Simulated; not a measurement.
Calculated 91Zr nuclear quadrupole resonance for Zr3N4 under strain

Cell: an entry of the Crystallography Open Database (COD), relaxed with PBE at fixed cell and then changed (z compressed by 2 %, ions relaxed).

```
Zr N
1.0
    -3.37000    3.37000    3.30260
     3.37000   -3.37000    3.30260
     3.37000    3.37000   -3.30260
Zr N
6 8
Direct
  0.25000 0.62266 0.37266
  0.37734 0.25000 0.62734
  0.75000 0.87734 0.12734
  0.12266 0.75000 0.87266
  0.62500 0.37500 0.25000
  0.87500 0.12500 0.75000
  0.14241 0.14113 0.14142
  0.85887 0.50029 0.00128
  0.49971 0.00098 0.35858
  0.99902 0.85759 0.49872
  0.35759 0.49902 0.99872
  0.64113 0.64241 0.64142
  0.00029 0.35887 0.50128
  0.50098 0.99971 0.85858
```

Sites (sets of like atoms) are named by element and the number of their first atom in this list.

The numbers come from a DFT calculation (PBE, plane waves and PAW, scalar-relativistic, 420 eV cutoff, Γ-centred 6×6×6 k-points, Fermi–Dirac smearing 0.02 eV).

91Zr: I = 5/2, Q = -176.0 mb (year-2017 value). Static lattice, zero field.

(1) Predict the zero-field 91Zr lines of each site.

Answers

(1) For I = 5/2 and η = 0 the lines are 3|C_Q|/20 and twice that; η pulls their ratio below 2.

| site | atoms | V_zz (10²¹ V/m²) | C_Q (MHz) | η | line frequencies (MHz) |
| --- | --- | --- | --- | --- | --- |
| Zr1 | 1, 2, 3, 4 | 9.66 | -41.1 | 0.34 | 6.90, 12.1 |
| Zr5 | 5, 6 | 6.26 | -26.6 | 0.00 | 4.00, 7.99 |

An axis of threefold or higher order runs through Zr5, so V_zz lies along it and η is zero.

Without spin–orbit coupling (the program notes it for Zr) the gradients can shift by some per cent, and by up to a factor of two, as the program warns. At this changed cell the PBE pressure is 9 GPa.

Run time: the run behind this (14 atoms in its input) took 33 s (wall time) on 4 threads of Intel Xeon Platinum 8259CL (Skylake/Cascade Lake), with a peak memory of 0.82 GiB. Launch command: `dft run input.yaml --threads 4 --pin off --max-ram 8192MiB --backend cpu --events-out ev --progress --plain --runs-dir out`. The host was shared, and the program was a development build.
